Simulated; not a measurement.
# Ga started on a Hf site next to H started midway between two neighbours in monoclinic HfO2, 97 atoms, charge 0 (first site at 0.639, 0.521, 0.604 in fractions of the cell)

All numbers come from an electronic-structure code (PAW, plane waves, no spin–orbit coupling) at the single k point (¼, ¼, ¼) without its symmetry partners. The atoms were relaxed with PBEsol in a fixed cell; other functionals are single points on those atoms unless said otherwise. The valence top and gap of the host come from its small cell on a dense mesh, with the band extrema sought between the mesh points, lined up by the mean potential, PBEsol gap 3.97 eV, HSE06 gap 5.67 eV.

Cell: a = 10.192 Å, b = 10.353 Å, c = 10.541 Å, α = 90.00°, β = 99.61°, γ = 90.00°.

Nearest atoms after relaxation, from the placed atom (for vacancies from the middle of the vacant sites): O at 1.95 Å, O at 1.98 Å, O at 2.01 Å, O at 2.03 Å, O at 2.04 Å, H at 2.18 Å, O at 2.23 Å, O at 2.73 Å.

Chemical potentials μ are those of reference phases of the elements at zero temperature by the same functional (the usual solids, diamond for C, grey Sn, and the molecules H2, N2, O2, F2, Cl2, Br2 and S8).

```tsv
functional	E(defect) − E(host) − Σ nμ + q·E_VBM (eV)	monopole (eV)	alignment (eV)	formation energy at E_F = VBM (eV)	moment (μB)	wall time, shared host
PBEsol	5.44	0.00	0.00	5.44	0 (no spin)	18 s on NVIDIA GB200 (relaxation)
HSE06	5.84	0.00	0.00	5.84	0 (no spin)	52 s on NVIDIA GB200
```

HSE06 one-electron levels near the gap (the ten most localised at most), from the host's valence top:

| level (eV) | spin | filling | atoms sharing it | element of the atom with most weight |
| --- | --- | --- | --- | --- |
| -0.16 | both | 2.00 | 23.1 | O |
| -0.07 | both | 2.00 | 23.7 | O |
| 5.82 | both | 0.00 | 50.6 | spread |
| 5.94 | both | 0.00 | 56.7 | spread |

All elements are taken at their own reference at once; growth conditions shift these energies, within the limits that competing phases set.

One k point and a cell of this size can leave errors of several tenths of an eV in such numbers.
